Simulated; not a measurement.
All numbers below come from DFT PBE, scalar-relativistic, plane waves, PAW. Settings: cutoff 420 eV, Γ-centred meshes spaced at most about 0.3 Å⁻¹, and about 0.25 Å⁻¹ or finer for metals (2π included), Gaussian smearing. No spin polarisation.

All energies are static (0 K, no zero-point motion).

Two relaxed structures of Mg2Te3O:

A.

```yaml
crystal:
  lattice:
    - [4.64969, 2.68450, 2.46655]
    - [-4.64969, 2.68450, 2.46655]
    - [0.00000, -5.36900, 2.46655]
  atoms:
    - { symbol: Mg, position: [0.74209, 0.74209, 0.74209] }
    - { symbol: Mg, position: [0.25791, 0.25791, 0.25791] }
    - { symbol: Te, position: [0.00000, 0.50000, 0.00000] }
    - { symbol: Te, position: [0.00000, 0.00000, 0.50000] }
    - { symbol: Te, position: [0.50000, 0.00000, 0.00000] }
    - { symbol: O, position: [0.50000, 0.50000, 0.50000] }
```

B.

```yaml
crystal:
  lattice:
    - [3.08903, 0.00000, 0.00000]
    - [0.00000, 3.08903, 0.00000]
    - [0.00000, 0.00000, 15.48749]
  atoms:
    - { symbol: Mg, position: [0.00000, 0.00000, 0.10718] }
    - { symbol: Mg, position: [0.50000, 0.50000, 0.47534] }
    - { symbol: Te, position: [0.00000, 0.00000, 0.61700] }
    - { symbol: Te, position: [0.00000, 0.00000, 0.33217] }
    - { symbol: Te, position: [0.50000, 0.50000, 0.85870] }
    - { symbol: O, position: [0.50000, 0.50000, 0.10961] }
```

Question: Which would you expect to be lower, and how large is the difference?

Answer: B is lower, by 207 meV/atom. A has space group R-3m (No. 166), 30.8 Å³/atom and no gap on its mesh; B has space group P4mm (No. 99), 24.6 Å³/atom and no gap. Counting O or Te atoms around Mg (for each partner element, those within 1.25 times its shortest distance or 1.15 times the sum of covalent radii, where it is the nearest in units of that sum or under 1.3; a plus sign parts groups by distance over the sum of covalent radii; a slash parts the counts of unlike sites), A has Mg 1+3 and B has Mg 4+1/8. In A, Mg is surrounded by 1 O at 1.79 Å and 3 Te at 2.77 Å; Te is surrounded by 2 Mg at 2.77 Å; O has 2 Mg at 1.79 Å. In B, around Mg on its first site lie 4 O at 2.18 Å, 4 Mg at 3.09 Å and 1 Te at 3.48 Å; Te on its first site is surrounded by 4 Te at 3.09 Å and 4 Mg at 3.10 Å; O has 4 Mg at 2.18 Å; 3 more sites not described. Both come from invented guesses.

Weakly bound directions are ill-defined at this level, which has no dispersion term (P4mm), and this can change margins and order among such cells. Spin–orbit coupling, which can matter for Te, is left out. Cells relaxed within their symmetry can be saddle points.
